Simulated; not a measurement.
## Zr started on a Li site next to Zr started on a Li site in rocksalt LiCl, 64 atoms, charge 0

All numbers come from an electronic-structure code (PAW, plane waves, no spin–orbit coupling) at the single k point (¼, ¼, ¼) without its symmetry partners. The atoms were relaxed with PBEsol in a fixed cell; other functionals are single points on those atoms unless said otherwise. The valence top and gap of the host come from its small cell on a dense mesh, with the band extrema sought between the mesh points, lined up by the mean potential, PBEsol gap 6.34 eV, r²SCAN gap 7.46 eV.

Cell: a = 10.133 Å, b = 10.133 Å, c = 10.133 Å, α = 90.00°, β = 90.00°, γ = 90.00°.

Nearest atoms after relaxation, from the placed atom (for vacancies from the middle of the vacant sites): Cl at 2.51 Å, Cl at 2.51 Å, Cl at 2.65 Å, Cl at 2.66 Å, Cl at 2.74 Å, Cl at 2.74 Å, Zr at 2.93 Å, Li at 3.31 Å.

Chemical potentials μ are those of reference phases of the elements at zero temperature by the same functional (the usual solids, diamond for C, grey Sn, and the molecules H2, N2, O2, F2, Cl2, Br2 and S8).

```tsv
functional	E(defect) − E(host) − Σ nμ + q·E_VBM (eV)	monopole (eV)	alignment (eV)	formation energy at E_F = VBM (eV)	moment (μB)	wall time, shared host
PBEsol	7.45	0.00	0.00	7.45	0 (no spin)	33 s on 8 threads of Platinum 8488C (relaxation)
r²SCAN	8.22	0.00	0.00	8.22	0 (no spin)	24 s on 8 threads of Platinum 8488C
```

r²SCAN one-electron levels near the gap (the ten most localised at most), from the host's valence top:

```tsv
level (eV)	spin	filling	atoms sharing it	element of the atom with most weight
4.78	both	2.00	3.6	Zr
5.11	both	2.00	5.0	Zr
5.84	both	2.00	5.0	Zr
6.17	both	0.00	5.0	Zr
7.24	both	0.00	5.0	Zr
7.38	both	0.00	11.7	Zr
7.54	both	0.00	6.2	Zr
7.68	both	0.00	11.1	Zr
```

The runs had no spin polarisation though PBEsol leaves holes or close levels at the Fermi level; a state of higher spin may be lower.

All elements are taken at their own reference at once; growth conditions shift these energies, within the limits that competing phases set.

One k point and a cell of this size can leave errors of several tenths of an eV in such numbers.

Hardware for the timed runs behind this: 8 threads of Intel Xeon Platinum 8488C. The machines were shared, and the program was a development build.
